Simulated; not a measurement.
Theory: DFT PBE, scalar-relativistic, plane waves, PAW. Cutoff 420 eV, Γ-centred meshes of about 0.25 Å⁻¹ or finer for metals and 0.3 Å⁻¹ for insulators (2π included), Gaussian smearing. No spin polarisation.

These are static total energies at zero pressure.

Compare these two cells of Al5P2, each relaxed at this level.

A. Space group P-3m1 (No. 164), trigonal, a = 3.563 Å, c = 12.127 Å. Al on a site of symmetry 3m is surrounded by 3 P at 2.43 Å and 1 Al at 2.60 Å; around Al on a second site of symmetry 3m lie 3 P at 2.58 Å and 3 Al at 2.82 Å; around Al on a site of symmetry -3m lie 6 Al at 2.82 Å; P has 3 Al at 2.43 Å and 3 Al at 2.58 Å.

B. Space group R-3m (No. 166), trigonal, a = 3.508 Å, c = 35.422 Å. Al on a site of symmetry 3m has 3 P at 2.50 Å and 4 Al at 2.84–2.89 Å; around Al on a second site of symmetry 3m lie 3 P at 2.48 Å and 4 Al at 2.87–2.89 Å; Al on a site of symmetry -3m has 6 Al at 2.84 Å; P is surrounded by 6 Al at 2.48–2.50 Å.

Problem. Which would you expect to be lower, and how large is the difference?

Solution. B is lower, by 34 meV/atom. A has space group P-3m1 (No. 164), 19.0 Å³/atom and no gap on its mesh; B has space group R-3m (No. 166), 18.0 Å³/atom and no gap. The denser one is the lower, and pressure would at first widen the difference. Both come from trial cells of a structure search, whose lowest cell (P-4m2, 20.7 Å³/atom) lies 45 meV/atom below the lower of the two.

In P-3m1, R-3m an odd number of electrons in the primitive cell allows no gap without spin; a larger cell or a magnetic state could open one. Cells relaxed within their symmetry can be saddle points. Some candidate types were left out of the draw beforehand, so a known form may be missing.

Run times: 3 of the runs behind this (PBE cell relaxation; inputs of 7 atoms) needed 35 to 69 s of wall time each, on one thread of Intel Xeon 6975P-C (Granite Rapids). Launch command: `dft run input.yaml --threads 1 --pin off --max-ram 2560MiB --backend cpu --events-out ev --progress --plain --runs-dir out`. The hosts were shared, so the times are rough. The program was a development build.
